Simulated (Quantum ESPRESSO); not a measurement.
Here is a Quantum ESPRESSO 7.5 calculation.

pw.in

```
&CONTROL
  calculation = 'scf'
  prefix = 'pwscf'
  outdir = './tmp'
  pseudo_dir = './pseudo'
  tprnfor = .true.
  tstress = .true.
  disk_io = 'nowf'
/
&SYSTEM
  ibrav = 0
  nat = 4
  ntyp = 2
  ecutwfc = 86
  nbnd = 41
  occupations = 'smearing'
  smearing = 'gaussian'
  degauss = 0.00367493
  nspin = 2
  starting_magnetization(1) = 0.1667
  starting_magnetization(2) = 0
/
&ELECTRONS
  conv_thr = 1.6d-07
  electron_maxstep = 100
  mixing_beta = 0.7
  mixing_ndim = 20
/
ATOMIC_SPECIES
Ti    47.8670 Ti.upf
Se    78.9710 Se.upf
CELL_PARAMETERS angstrom
   4.5627346300    0.0000000000    0.0000000000
   0.0000000000    4.5627346300    0.0000000000
   0.0000000000    0.0000000000    5.6806153100
ATOMIC_POSITIONS crystal
Ti     0.0000000000    0.5000000000    0.0000000000
Ti     0.5000000000    0.0000000000    0.5000000000
Se     0.0000000000    0.0000000000    0.2500000000
Se     0.0000000000    0.0000000000    0.7500000000
K_POINTS automatic
4 4 3 0 0 0
HUBBARD {atomic}
U Ti-3d 3.0
```

Potentials or basis: unnamed-code NC SR PBE.

Launch:

```bash
$ OMP_NUM_THREADS=1 mpirun -n 2 pw.x -nk 2 -in pw.in > pw.out
```

Estimate the band gap on the k mesh.

none (metal or under the smearing width).

What does it give for the pressure?

2.6 GPa.

Predict the site moments.

Ti +1.71; Se -0.07 μB.

Predict the net moment.

4.54 μB per cell.

Eigenvalues of the final occupation matrices:
```tsv
site	spin	trace	eigenvalues
Ti 1 3d	1	2.69	0.05 0.29 0.41 0.97 0.97
Ti 1 3d	2	0.53	0.03 0.03 0.06 0.12 0.29
Ti 2 3d	1	2.69	0.05 0.29 0.41 0.97 0.97
Ti 2 3d	2	0.53	0.03 0.03 0.06 0.12 0.29
```

Caveat: the k mesh is coarse (spacing up to 0.37 Å⁻¹), so the values aren't converged. The state reached can hang on the start; a lower one may exist.

Timing: the PBE+U single point behind this (4 atoms in its input) needed 2.5 min of wall time on 2 MPI ranks of Arm Neoverse V1. The host was shared, so the time is rough.
